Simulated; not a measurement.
# LuBi: the band gap up the ladder of functionals

One table from this session's results is given with a row withheld; the runs are named, their logs left out.

The runs shown are made with an electronic-structure code. PAW datasets, plane waves. All values are calculated for a non-magnetic cell, which may be hypothetical.

## The system as given

The cell was relaxed beforehand with r2SCAN.

In-plane lattice: a = 5.035 Å, b = 5.035 Å, γ = 120.0°; thickness between the outer nuclei 0.01 Å. Around Lu lie 3 Bi at 2.91 Å; around Bi lie 3 Lu at 2.91 Å.

As a file:

```xyz
2
Lattice="5.0346 0.0000 0.0000 -2.5173 4.3601 0.0000 0.0000 0.0000 24.6000" Properties=species:S:1:pos:R:3 pbc="T T F"
Lu    0.0000    2.9067    8.1968
Bi    2.5173    1.4534    8.2032
```
The sheet repeats along a and b alone.

Set-up of the first run:

Contents of input.yaml:

```yaml
crystal:
  lattice:
    - [5.0346026219, 0.0, 0.0]
    - [-2.517301311, 4.3600937685, 0.0]
    - [0.0, 0.0, 24.6]
  atoms:
    - { symbol: Lu, position: [0.3333333333, 0.6666666667, 0.3332014192] }
    - { symbol: Bi, position: [0.6666666667, 0.3333333333, 0.3334652474] }
  periodic: [true, true, false]
kpoints:
  mp_grid: { grid: [6, 6, 1] }
  band_path:
    path:
      - [0, 0, 0]
      - [0.5, 0, 0]
      - [0.3333333333333, 0.3333333333333, 0]
      - [0, 0, 0]
    npoints: 10
hamiltonian:
  xc: pbe
scf:
  occupations: { method: fermi_dirac, width: 0.02 }
  n_extra_bands: 4
output:
  forces: true
  stress: true
  eigenvalues: true
```

Command:

```bash
dft run input.yaml --threads 2 --pin off --max-ram 29491MiB --backend cpu --events-out ev --progress --plain --runs-dir out
```

Steps of the session up to this table: PBE bands along the symmetry lines; r2SCAN at the same geometry; HSE06 at the same geometry; PBE+SOC; PBE0 at the same geometry; Single point with LDA; HSE06+SOC; Single point with LC-ωPBE; Single point with Hartree-Fock.

One of the session's tables, all rows but one given; the rest of the session is left out.

| level | gap (eV) |
| --- | --- |
| PBE | 1.28 |
| r2SCAN | 1.76 |
| HSE06 | ? |
| PBE+SOC | 1.00 |
| PBE0 | 2.67 |
| LDA | 1.14 |
| HSE06+SOC | 1.65 |
| LC-ωPBE | 6.29 |
| Hartree-Fock | 6.36 |

Estimate the missing values for HSE06.

As computed: gap (eV): 1.99. In the column «gap (eV)» it lies between r2SCAN (1.76) and PBE0 (2.67).

Meshes: PBE 6×6×1, r2SCAN 6×6×1, HSE06 6×6×1, PBE+SOC 6×6×1, PBE0 6×6×1, LDA 6×6×1, HSE06+SOC 6×6×1, LC-ωPBE 6×6×1, Hartree-Fock 6×6×1.

In words: The gap runs from 1.00 eV (PBE+SOC) to 6.36 eV (Hartree-Fock). Against HSE06, PBE is short by 0.71 eV, at 64 % of it, and r2SCAN 89 %. PBE0 lies 0.68 eV above HSE06, which differs from it by screening the long-range exchange.

Caveats from the session: Warnings in the runs' records: stress exchange threshold loose, stress scf threshold loose, xc potential rough in thin density.

Time and hardware: 9 timed runs behind this (inputs of 2 atoms) needed 4.9 s to 1.9 min of wall time each (median 84 s), on 2 threads of AMD EPYC 7R13 (Zen 3), plus one NVIDIA H100 GPU for 6 of the runs. For example: LDA single point, 4.9 s on 2 threads; PBE band structure, 8.7 s on 2 threads; r2SCAN single point, 14 s on 2 threads; LC-wPBE single point, 84 s on one NVIDIA H100 GPU, with 2 threads; PBE0 single point, 90 s on one NVIDIA H100 GPU, with 2 threads; HSE06 single point, 92 s on one NVIDIA H100 GPU, with 2 threads. Each time covers all that its run computed. The hosts were shared with other jobs. The program was a development build.
